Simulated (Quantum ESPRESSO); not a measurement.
AlO: equation of state with LDA

The system is AlO.

```
Al O
1.0
     2.76919    0.00000    0.00000
     0.00000    2.76919    0.00000
     0.00000    0.00000    2.76919
Al O
1 1
Direct
  0.50000 0.50000 0.50000
  0.00000 0.00000 0.00000
```

The cell was built by a generator and needn't be a form met in nature.

```json
{"Program": "Quantum ESPRESSO 7.5", "Task": "equation of state", "Functional": "LDA", "Potentials or basis": "PseudoDojo 0.4.1 SR LDA standard", "Cutoff": "1143 eV", "Density cutoff": "4572 eV", "k mesh": "10 × 10 × 10", "Occupations": "fermi-dirac, width 0.05 eV", "Spin": "no spin polarisation"}
```

| Quantity | Value |
| --- | --- |
| Equilibrium volume | 9.92 Å³/atom (rough: see the caveat) |
| Bulk modulus | 146 GPa (rough) |

Energy against volume, from the lowest point:
```tsv
volume (Å³/atom)	energy (meV/atom)
9.981	0.00
10.193	3.08
10.405	9.81
10.618	19.87
10.830	32.95
11.042	48.76
11.255	67.03
```

All runs of the series together: 100 s on 1 thread of AMD EPYC (Zen 3) (shared host).

Caveat: the minimum lies near or beyond the end of the volumes run.
